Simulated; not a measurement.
**Rb4GdY2LuSe8: what a change of hamiltonian.hubbard does**

Level of theory: r2SCAN, collinear spin, scalar-relativistic; plane waves to 500 eV (PAW set soft_2), k-mesh 3×3×2. These are the settings of the reference run.

Cell:

```
cell
1.0
     4.2150    7.3038    0.0013
    -4.2110    7.3015    0.0031
    -0.0003    4.8708    7.9452
Rb Gd Y Lu Se
4 1 2 1 8
Direct
  0.5006 0.4997 0.5006
  0.5000 0.0002 0.5005
  0.0000 0.5001 0.5007
  0.0006 0.9997 0.5006
  0.0004 0.9999 0.0005
  0.0003 0.5000 0.0005
  0.5004 0.4999 0.0005
  0.5004 0.9998 0.0006
  0.7297 0.7360 0.8058
  0.7278 0.2304 0.8054
  0.2337 0.7302 0.8037
  0.2375 0.2306 0.8054
  0.2708 0.2642 0.1952
  0.2729 0.7693 0.1957
  0.7671 0.2695 0.1974
  0.7630 0.7695 0.1957
```

The reference run of this cell is solved again as a single point with these keys changed:

| key | reference run | changed run |
| --- | --- | --- |
| hamiltonian.hubbard | not typed | {sites: [{species: Y, l: d, u_eff: 8.0}], double_counting: fll} |

Task: How far do the results move?

Result: 

| quantity | reference run | changed run |
| --- | --- | --- |
| pressure (GPa) | 0.0 | 2.5 |
| largest force (eV/Å) | 0.02 | 0.71 |
| gap on the mesh (eV) | 2.24 | 2.71 |
| moment of the cell (μB) | 7.00 | 7.00 |

The Hamiltonian isn't the same, so energies aren't compared. It took 22 iterations.

Caveats: the reference run: Gd without a U keeps its half-filled shell, but its 4f levels lie too near the Fermi level; the reference run: open f or d shells may hold a state above the lowest; a single point, atoms not relaxed again; a change of U can also leave the f or d shell in another state; semilocal functionals make gaps too small and can close them.

Timing: of two timed runs behind this (inputs of 16 atoms), the shorter took 84 s of wall time and the longer 3.7 min, on 8 threads of Intel Xeon Platinum 8488C (Sapphire Rapids). For example: r2SCAN cell relaxation, 3.7 min. Launch command: `dft run input.yaml --threads 8 --pin off --max-ram 14336MiB --backend cpu --events-out ev --progress --plain --runs-dir out`. The hosts were shared with other jobs. The program was a development build.
